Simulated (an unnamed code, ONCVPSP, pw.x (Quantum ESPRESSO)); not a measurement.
# From atom to crystal: ONCV potential for hafnium

ONCVPSP 4.0.1.1 (patched build) input, shortened (lines: element, Z, core and valence counts, functional; n l f; lmax; l rc ep ncon nbas qcut; lloc lpopt rc5 dvloc0; l nproj debl; icmod fcfact rcfact), PBE, scalar-relativistic:

```
  Hf 72.00   10    4        4      upf
    1    0    2.00
    2    0    2.00
    2    1    6.00
    3    0    2.00
    3    1    6.00
    3    2   10.00
    4    0    2.00
    4    1    6.00
    4    2   10.00
    4    3   14.00
    5    0    2.00
    5    1    6.00
    5    2    2.00
    6    0    2.00
    2
    0    1.75    0.00    4    8    8.80
    1    1.65    0.00    4    8   10.70
    2    2.15    0.00    3    7    4.50
    4    5    1.50    0.00
    0    2    3.20
    1    2    0.50
    2    2    3.80
    2    0.30    0.75
```

In the p channel the program set the typed energies aside and used -1.307, 0.250 Ha.

Atomic tests: cutoffs needed: 30 Ha and 37 Ha (the cutoffs (Ha) at which the residual kinetic energy of the hardest occupied pseudo-wave falls to 1 and 0.1 mHa per electron); ghost test: no bound ghost flagged; GHOST(+) flagged for s at 304.9 eV; configuration tests: 1 of 4 tests not solved or not reliable.

Crystal test: fcc Hf in pw.x 7.5, no spin, 13³ k-points, Fermi–Dirac smearing 0.01 Ry, cutoffs 85/340 Ry. The reference is all-electron LAPW (unnamed code) with the same functional, mesh and smearing; V0 and B0 come from Birch–Murnaghan fits to the pressures at five volumes. Errors are pseudo minus all-electron; Δ is the rms difference of the E(V) curves that follow from these fits, minima aligned, over ±6 % about the mean V0. Mesh and smearing are coarse, so the numbers serve the comparison and aren't converged zero-temperature values; the lattice is a test structure that the element need not adopt.

All-electron: a0 = 4.490 Å (V0 = 22.63 Å³/atom), B0 = 101.6 GPa.

Task: How far does the potential miss the all-electron equation of state?

Result: mean pressure error (GPa): -1.41; a0 (Å): 4.469; a0 error (%): -0.47; B0 error (%): +1.0; Δ (meV/atom): 7.0. Atomic configuration tests: 1 of 4 tests not solved or not reliable.

```csv
V (Å³/atom),P all-electron (GPa),P pseudo (GPa)
21.547,5.40,3.80
22.114,2.43,0.94
22.681,-0.23,-1.63
23.248,-2.62,-3.93
23.815,-4.76,-6.00
```

Task: At the middle volume, how do free energy and pressure move when the wave cutoff is lowered (ecutrho kept at four times it)?

Result:

| cutoff (Ry) | shift of F (meV/atom) | shift of P (GPa) |
| --- | --- | --- |
| 38 | +3298.5 | -69.89 |
| 51 | +611.9 | -20.71 |
| 68 | +42.6 | -2.17 |

The run at the middle volume (84 k-points, 7 iterations) took about 47 s on one core of a shared host (Neoverse-N1, 64 threads, 124 GiB, load 54).
